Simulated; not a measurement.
**What DFT gives for TiPt₃**

```xyz
8
Lattice="5.6750 -0.0112 0.0067 -2.8472 4.7451 -0.1026 0.0054 -0.0919 4.6968" Properties=species:S:1:pos:R:3 pbc="T T T"
Ti   -0.1634    3.2258    1.1818
Ti    2.8351    1.5491    3.3866
Pt    2.7429    3.3261    1.2303
Pt   -1.5046    3.8687    3.4467
Pt    1.4027    0.7271    1.1902
Pt   -0.0389    1.5367    3.4625
Pt    4.2480    0.8140    1.0498
Pt    1.3804    3.9605    3.3553
```

Method: PBE, no spin polarisation; PAW, plane waves to 420 eV, 4×4×4 (shifted by 0, 0, 0.5 steps) mesh, fermi-dirac occupations (width 0.1 eV), atoms fixed.

Problem. Is there a gap?

Solution. It is a metal, with about 3.8 states/eV a cell as the mean within 0.25 eV of the Fermi level, mostly Pt d (66 %) and Ti d (22 %).

Problem. Is the cell too large or too small?

Solution. The pressure is -1.4 GPa (compression positive), so with the atoms held at these fractions the cell would first shrink; the forces are large, so a full relaxation may end otherwise. The principal stresses -5.9, -3.0, 4.7 GPa differ, so its shape would change too.

Problem. What do density and ELF say about some of the short contacts?

Solution. Ti–Pt at 2.59 Å: least valence density 0.38 e/Å³ and ELF 0.24 there. Pt–Pt at 2.60 Å: least valence density 0.52 e/Å³ and ELF 0.32 there. Both are smooth PAW fields, read partly inside the augmentation spheres.

Problem. Where is the largest force?

Solution. The largest is on Pt3: 3.30 eV/Å, components (0.12, -2.80, -1.74). It makes 131° with the line to a nearest neighbour, Pt8 at 2.60 Å.

Origin: a cell with some sites substituted, so it need not be a known compound. Caveats: the k mesh is coarse if the cell is a metal; atoms or cell far from equilibrium.

The run behind this (8 atoms in its input) took 22 s on one thread (processor not recorded). The program was a development build.
